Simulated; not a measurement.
Method: DFT PBE, scalar-relativistic, plane waves, PAW. All cells share a 420 eV cutoff and Γ-centred k meshes spaced at most about 0.3 Å⁻¹ (about 0.25 or finer for metals, 2π included). No spin polarisation.

Each guess is relaxed in cell and atoms at zero pressure, on a coarse mesh first where it starts far from rest and then on a converged one. The steps can't lower the symmetry of the start, but it can rise. Energies are static (0 K, no zero-point motion).

Two unrelaxed guesses for Al2InSb3:

A.

```
Al In Sb
1.0
     5.57037    0.00000    0.00000
     0.00000    8.68276    0.00000
     0.00000    0.00000    3.04001
Al In Sb
2 1 3
Cartesian
  0.0000 5.7885 0.0000
  0.0000 2.8942 0.0000
  0.0000 0.0000 0.0000
  2.7852 0.0000 0.7600
  2.7852 5.7885 0.7600
  2.7852 2.8942 0.7600
```

B.

```
Al In Sb
1.0
     5.43765    0.00000    0.00000
     0.00000    5.79799    0.00000
     0.00000    0.00000    9.32734
Al In Sb
4 2 6
Direct
  0.00000 0.00000 0.00000
  0.00000 0.00000 0.66667
  0.50000 0.50000 0.00000
  0.50000 0.50000 0.33333
  0.00000 0.00000 0.33333
  0.50000 0.50000 0.66667
  0.50000 0.00000 0.27833
  0.50000 0.00000 0.61167
  0.50000 0.00000 0.94500
  0.00000 0.50000 0.05500
  0.00000 0.50000 0.38833
  0.00000 0.50000 0.72167
```

Question: Where do they end, and which end is lower?

Answer: B ends lower, by 134 meV/atom. A: Pmm2 at 24.5 Å³/atom → Pmm2 at 26.4 Å³/atom; B: Pmmn at 24.5 Å³/atom → Pmmn at 25.4 Å³/atom. Counting Sb atoms around Al and In (those within 1.25 times the shortest such distance or 1.15 times the sum of covalent radii, 1.27 where that leaves under three; a plus sign parts nearer from farther groups), the end of A has Al 2, In 2+2 and the end of B has Al 6, In 6. The end of A holds Sb–Sb nets (shortest 2.98 Å); in the end of B the shortest Sb–Sb distance is 3.10 Å, near bonding range too. End of A. Conventional cell: a = 5.854 Å, b = 8.924 Å, c = 3.029 Å. Around Al lie 2 Sb at 2.94 Å, 3 Al at 2.95–3.03 Å and 2 In at 3.34–3.36 Å; In has 2 In at 3.03 Å, 2 Sb at 3.06 Å, 4 Al at 3.34–3.36 Å and 2 Sb at 3.62 Å; Sb on a site of symmetry mm2 is surrounded by 4 Sb at 2.99–3.03 Å, 2 In at 3.06 Å and 2 In at 3.62 Å; 1 more site not described. End of B. Conventional cell: a = 4.944 Å, b = 5.822 Å, c = 10.593 Å. Around Al on its first site lie 6 Sb at 2.89–2.94 Å and 1 Al at 3.20 Å; In has 2 Sb at 2.98 Å and 4 Sb at 3.18–3.33 Å; Sb on its first site is surrounded by 4 Al at 2.89–2.91 Å, 1 Sb at 3.10 Å and 2 In at 3.33 Å; 3 more sites not described.

Ends held by symmetry can be saddle points. Neither end is the lowest form computed: that has Al and In ordered on zinc blende sites, space group I-4m2 (No. 119) and lies 191 meV/atom below the better end. Even the lowest of the cells shown lies +0.04 eV/atom against the elements. Spin–orbit coupling, which can matter for Sb, is left out. Some structure types and database cells were kept out of the candidates from the start, so a known form may be missing.
